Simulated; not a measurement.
# CsPbI3: the cost of one run

Method: DFT PBEsol, scalar-relativistic, plane waves, PAW.

## (1) The starting structure

Symmetry: Pnma, No. 62, orthorhombic system. The conventional cell has a = 10.450 Å, b = 4.796 Å, c = 17.760 Å, α = 90.00°, β = 90.00°, γ = 90.00°. Around Cs (site symmetry m) lie 9 I at 3.88 to 4.13 Å. Around Pb (site symmetry m) lie 6 I at 3.05 to 3.41 Å. I (site symmetry m) has 3 Pb at 3.26 to 3.41 Å and 2 Cs at 4.00 to 4.13 Å as nearest neighbours. I (site symmetry m) is surrounded by 1 Pb at 3.05 Å and 4 Cs at 3.88 to 3.90 Å. Around I (site symmetry m) lie 2 Pb at 3.23 Å and 3 Cs at 3.93 to 4.01 Å.

As a file:

```
Cs Pb I
1.0
    10.45000    0.00000    0.00000
     0.00000    4.79650    0.00000
     0.00000    0.00000   17.76020
Cs Pb I
4 4 12
Direct
  0.58430 0.25000 0.17092
  0.91570 0.75000 0.67092
  0.08430 0.25000 0.32908
  0.41570 0.75000 0.82908
  0.66034 0.75000 0.43800
  0.83966 0.25000 0.93800
  0.16034 0.75000 0.06200
  0.33966 0.25000 0.56200
  0.46809 0.25000 0.38549
  0.03191 0.75000 0.88549
  0.96809 0.25000 0.11451
  0.53191 0.75000 0.61451
  0.79913 0.75000 0.28721
  0.70087 0.25000 0.78721
  0.29913 0.75000 0.21279
  0.20087 0.25000 0.71279
  0.83673 0.25000 0.50160
  0.66327 0.75000 0.00160
  0.33673 0.25000 0.99840
  0.16327 0.75000 0.49840
```

The structure comes from the Crystallography Open Database.

## (2) A distortion that keeps the symmetry

What differs from the listed cell: strain xx, yy, zz, yz, xz, xy = +0.6, +3.0, -4.2, +0.0, +0.0, +0.0 %; atoms moved by 0.25 Å root mean square, at most 0.32 Å.

input.yaml reads:

```yaml
crystal:
  lattice:
    - [10.5109235, 0.0, 0.0]
    - [0.0, 4.940251105, 0.0]
    - [0.0, 0.0, 17.01249558]
  atoms:
    - { symbol: Cs, position: [0.599020709, 0.25, 0.1565317302] }
    - { symbol: Cs, position: [0.900979291, 0.75, 0.6565317302] }
    - { symbol: Cs, position: [0.099020709, 0.25, 0.3434682698] }
    - { symbol: Cs, position: [0.400979291, 0.75, 0.8434682698] }
    - { symbol: Pb, position: [0.6364194533, 0.75, 0.4371002813] }
    - { symbol: Pb, position: [0.8635805467, 0.25, 0.9371002813] }
    - { symbol: Pb, position: [0.1364194533, 0.75, 0.0628997187] }
    - { symbol: Pb, position: [0.3635805467, 0.25, 0.5628997187] }
    - { symbol: I, position: [0.4564827095, 0.25, 0.3689242757] }
    - { symbol: I, position: [0.0435172905, 0.75, 0.8689242757] }
    - { symbol: I, position: [0.9564827095, 0.25, 0.1310757243] }
    - { symbol: I, position: [0.5435172905, 0.75, 0.6310757243] }
    - { symbol: I, position: [0.7947739648, 0.75, 0.2871034886] }
    - { symbol: I, position: [0.7052260352, 0.25, 0.7871034886] }
    - { symbol: I, position: [0.2947739648, 0.75, 0.2128965114] }
    - { symbol: I, position: [0.2052260352, 0.25, 0.7128965114] }
    - { symbol: I, position: [0.8352430217, 0.25, 0.5150670609] }
    - { symbol: I, position: [0.6647569783, 0.75, 0.0150670609] }
    - { symbol: I, position: [0.3352430217, 0.25, 0.9849329391] }
    - { symbol: I, position: [0.1647569783, 0.75, 0.4849329391] }
basis:
  ecutwfc: 420
kpoints:
  mp_grid: { grid: [4, 6, 2] }
hamiltonian:
  xc: pbesol
scf:
  occupations: { method: gaussian, width: 0.02 }
output:
  forces: true
  stress: true
  eigenvalues: true
  populations: true
```

Command:

```console
$ dft run input.yaml --threads 4 --pin off --max-ram 11264MiB --backend cpu --events-out ev --progress --plain --runs-dir out
```

Q: Estimate wall time and peak memory on 4 threads of Arm Neoverse V1, shared host.

About 1.9 min, with a peak of 4.6 GiB.
